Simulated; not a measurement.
Theory: DFT PBE, scalar-relativistic, plane waves, PAW. Settings: cutoff 420 eV, Γ-centred meshes spaced at most about 0.3 Å⁻¹, and about 0.25 Å⁻¹ or finer for metals (2π included), Gaussian smearing. No spin polarisation.

Each guess is relaxed in cell and atoms at zero pressure, on a coarse mesh first where it starts far from rest and then on a converged one. The steps can't lower the symmetry of the start, but it can rise. Energies are static (0 K, no zero-point motion).

Two unrelaxed guesses for Ge2W3:

A.

```xyz
5
Lattice="4.5009 0.0000 0.0000 0.0000 4.5009 0.0000 0.0000 0.0000 4.5009" Properties=species:S:1:pos:R:3 pbc="T T T"
Ge    2.2505    2.2505    2.2505
Ge    0.0000    0.0000    0.0000
W     0.0000    2.2505    2.2505
W     2.2505    0.0000    2.2505
W     2.2505    2.2505    0.0000
```

B.

```xyz
5
Lattice="4.2869 0.0000 0.0000 -2.1435 3.7126 0.0000 0.0000 0.0000 5.3004" Properties=species:S:1:pos:R:3 pbc="T T T"
Ge    0.0000    2.4751    0.8821
Ge    2.1435    1.2375    4.4183
W     0.0000    0.0000    0.0000
W     0.0000    2.4751    3.4132
W     2.1435    1.2375    1.8873
```

**Question.** Where do they end, and which end is lower?

**Answer.** B ends lower, by 1.08 eV/atom. A: Pm-3m at 18.2 Å³/atom → Pm-3m at 19.6 Å³/atom; B: P-3m1 at 16.9 Å³/atom → P-3m1 at 17.1 Å³/atom. Counting Ge atoms around W (those within 1.25 times the shortest such distance or 1.15 times the sum of covalent radii, 1.27 where that leaves under three; a plus sign parts nearer from farther groups; a slash parts the counts of unlike sites), the end of A has W 2+4 and the end of B has W 5/6. End of A. Conventional cell: a = 4.611 Å. Ge on its first site has 12 W at 3.26 Å; around Ge on its second site lie 6 W at 2.31 Å; around W lie 2 Ge at 2.31 Å, 4 Ge at 3.26 Å and 8 W at 3.26 Å. End of B. Conventional cell: a = 4.294 Å, c = 5.354 Å. Ge is surrounded by 8 W at 2.55–2.75 Å and 3 Ge at 3.28 Å; W on a site of symmetry -3m has 6 Ge at 2.70 Å and 6 W at 2.99 Å; around W on a site of symmetry 3m lie 4 Ge at 2.55–2.60 Å, 1 Ge at 2.75 Å, 3 W at 2.99 Å and 3 W at 3.18 Å.

Ends held by symmetry can be saddle points. Neither end is the lowest form computed: that has Ge and W ordered on bcc sites, space group R-3m (No. 166) and lies 0.39 eV/atom below the better end. Even the lowest of the cells shown lies +0.79 eV/atom against the elements. These runs have no spin–orbit coupling, which can matter for W.

Some candidate types were left out of the draw beforehand, so a known form may be missing.
